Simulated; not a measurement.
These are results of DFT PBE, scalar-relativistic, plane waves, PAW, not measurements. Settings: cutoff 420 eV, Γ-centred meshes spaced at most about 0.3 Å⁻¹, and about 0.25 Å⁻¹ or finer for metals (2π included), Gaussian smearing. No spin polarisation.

These are static total energies at zero pressure.

Two forms of B₂Sb₃Os were relaxed alike.

1.

```
B Sb Os
1.0
     4.88939    0.00000    0.00000
     0.00000    4.88939    0.00000
     0.00000    0.00000    4.42860
B Sb Os
2 3 1
Direct
  0.50000 0.50000 0.00000
  0.00000 0.00000 0.00000
  0.00000 0.50000 0.00000
  0.50000 0.00000 0.00000
  0.50000 0.50000 0.50000
  0.00000 0.00000 0.50000
```

2.

```
B Sb Os
1.0
     3.29484    0.00000    0.00000
     0.00000    3.29484    0.00000
     0.00000    0.00000   10.44311
B Sb Os
2 3 1
Direct
  0.00000 0.00000 0.42093
  0.00000 0.00000 0.57907
  0.50000 0.50000 0.16068
  0.50000 0.50000 0.50000
  0.50000 0.50000 0.83932
  0.00000 0.00000 0.00000
```

Problem. Which form is favoured at zero pressure, and by what margin per atom?

Solution. Cell 1 is lower, by 27 meV/atom. Cell 1 has space group P4/mmm (No. 123), 17.6 Å³/atom and no gap on its mesh; cell 2 has space group P4/mmm (No. 123), 18.9 Å³/atom and no gap. The shortest distance is 2.21 Å (B–Os and B–Sb) in cell 1 and 1.65 Å (B–B) in cell 2. Cell 2 holds B–B pairs (shortest 1.65 Å); in cell 1 the shortest B–B distance is 3.46 Å. Even the lower one lies +1.01 eV/atom against the reference forms of the elements (uncorrected), so neither is stable at this level. In cell 1, around B on its first site lie 2 Sb at 2.21 Å and 4 Sb at 2.44 Å; around Sb on a site of symmetry mmm lie 4 B at 2.44 Å; Os has 2 B at 2.21 Å and 12 Sb at 3.30–3.46 Å; 2 more sites not described. In cell 2, B has 1 B at 1.65 Å, 4 Sb at 2.47 Å, 4 B at 3.29 Å and 4 Sb at 3.58 Å; around Sb on a site of symmetry 4mm lie 4 Os at 2.87 Å, 6 Sb at 3.29–3.54 Å and 4 B at 3.58 Å; around Os lie 8 Sb at 2.87 Å and 4 Os at 3.29 Å; 1 more site not described. Both come from invented guesses. The lowest form computed isn't among them: it has space group P-4m2 (No. 115), 20.6 Å³/atom and lies 277 meV/atom below the best shown.

The k mesh leaves some 4 meV/atom of noise in the energy of each metallic cell. No dispersion correction is applied, so the spacing and binding between layers, chains or molecules are poorly described (P4/mmm at 18.9 Å³/atom), and this can change margins and order among such cells. These runs have no spin–orbit coupling, which can matter for Os and Sb. Cells relaxed within their symmetry can be saddle points. Some candidate types were left out of the draw beforehand, so a known form may be missing.
